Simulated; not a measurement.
Theory: DFT PBE, scalar-relativistic, plane waves, PAW. All cells share a 420 eV cutoff and Γ-centred k meshes spaced at most about 0.3 Å⁻¹ (about 0.25 or finer for metals, 2π included). No spin polarisation.

Each guess is relaxed in cell and atoms at zero pressure, on a coarse mesh first where it starts far from rest and then on a converged one. The steps can't lower the symmetry of the start, but it can rise. Energies are static (0 K, no zero-point motion).

Two unrelaxed guesses for HfBr2F2:

Guess 1.

```
Hf Br F
1.0
     7.75311    0.00000    0.00000
     0.00000    7.75311    0.00000
     0.00000    0.00000    4.08265
Hf Br F
2 4 4
Direct
  0.00000 0.00000 0.00000
  0.50000 0.50000 0.00000
  0.33382 0.83382 0.50000
  0.83382 0.66618 0.50000
  0.16618 0.33382 0.50000
  0.66618 0.16618 0.50000
  0.36607 0.13393 0.00000
  0.86607 0.36607 0.00000
  0.13393 0.63393 0.00000
  0.63393 0.86607 0.00000
```

Guess 2.

```
Hf Br F
1.0
    -2.17226    2.17226    6.24540
     2.17226   -2.17226    6.24540
     2.17226    2.17226   -6.24540
Hf Br F
1 2 2
Direct
  0.00000 0.00000 0.00000
  0.75000 0.25000 0.50000
  0.25000 0.75000 0.50000
  0.60688 0.60688 0.00000
  0.39312 0.39312 0.00000
```

Task: Where do they end, and which end is lower?

Result: Guess 1 ends lower, by 1.23 eV/atom. Guess 1: P4/mbm at 24.5 Å³/atom → P4/mbm at 18.0 Å³/atom; Guess 2: I4/mmm at 23.6 Å³/atom → I4/mmm at 25.6 Å³/atom. Counting Br or F atoms around Hf (for each partner element, those within 1.25 times its shortest distance or 1.15 times the sum of covalent radii, where it is the nearest in units of that sum or under 1.3; a plus sign parts groups by distance over the sum of covalent radii; the shortest distance is added where it exceeds 1.18 times the sum of covalent radii), the end of guess 1 has Hf 4+8 and the end of guess 2 has Hf 8 from 2.8 Å. The end of guess 2 holds Br–Br nets (shortest 2.55 Å); in the end of guess 1 the shortest Br–Br distance is 3.03 Å. End of guess 1. Conventional cell: a = 5.937 Å, c = 5.096 Å. Hf is surrounded by 4 F at 2.17 Å and 8 Br at 3.35 Å; around Br lie 2 F at 2.79 Å, 5 Br at 3.03–3.08 Å, 4 F at 3.35 Å and 4 Hf at 3.35 Å; F has 2 Hf at 2.17 Å, 2 Br at 2.79 Å, 5 F at 3.07–3.12 Å and 4 Br at 3.35 Å. End of guess 2. Conventional cell: a = 3.608 Å, c = 19.655 Å. Hf is surrounded by 8 F at 2.81 Å and 4 Hf at 3.61 Å; Br is surrounded by 4 Br at 2.55 Å; around F lie 1 F at 2.38 Å and 4 Hf at 2.81 Å.

Ends held by symmetry can be saddle points. Neither end is the lowest form computed: that has space group P-3m1 (No. 164) and lies 0.39 eV/atom below the better end. Weakly bound directions are ill-defined at this level, which has no dispersion term (I4/mmm), and this can change margins and order among such cells. Spin–orbit coupling, which can matter for Hf, is left out. Some types were kept out of the candidates beforehand, so the set may lack a known form.
